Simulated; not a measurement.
## GePd under strain — 105Pd nuclear quadrupole resonance

Cell: an entry of the Crystallography Open Database (COD), relaxed with PBE at fixed cell and then changed (z stretched by 2 %, ions relaxed).

```
Ge Pd
1.0
     5.78200    0.00000    0.00000
     0.00000    3.48100    0.00000
     0.00000    0.00000    6.38418
Ge Pd
4 4
Cartesian
  4.7177 2.6107 3.6668
  1.0643 0.8702 2.7173
  3.9553 0.8702 0.4748
  1.8267 2.6107 5.9094
  5.7509 2.6107 1.2111
  0.0311 0.8702 5.1730
  2.9221 0.8702 4.4032
  2.8599 2.6107 1.9809
```

Atoms are numbered from 1 in the order listed; like atoms form one site, named after its first atom.

All values are calculated (DFT, PBE, plane waves and PAW, scalar-relativistic, 420 eV cutoff, Γ-centred 8×13×8 k-points, Fermi–Dirac smearing 0.05 eV), not measured.

105Pd: I = 5/2, Q = 660.0 mb (year-2017 value). Static lattice, zero field.

Question: Predict the zero-field 105Pd lines of each site.

Answer: For I = 5/2 and η = 0 the lines are 3|C_Q|/20 and twice that; η pulls their ratio below 2.

```tsv
site	atoms	V_zz (10²¹ V/m²)	C_Q (MHz)	η	line frequencies (MHz)
Pd	5, 6, 7, 8	1.97	31.5	0.17	4.88, 9.39
```

The run finds no gap above 0.1 eV (a metal, or nearly one), so the gradients can move by 10 % or more with the k-mesh. Without spin–orbit coupling (the program notes it for Pd) the gradients can shift by some per cent, and by up to a factor of two, as the program warns. With these PAW files V_zz is typically within 2 to 3 % of all-electron values, but misses above 10 % occur on Pd.

The relaxation (2 steps) took 3.1 min of wall time (3 min of CPU time) and 1.6 GiB at its peak, on 1 thread of Intel Xeon Platinum 8488C (Sapphire Rapids) (x86_64; 16 cores open to the job, memory cap 3.0 GiB, no GPU), a shared host with a load of 0.4 a core.
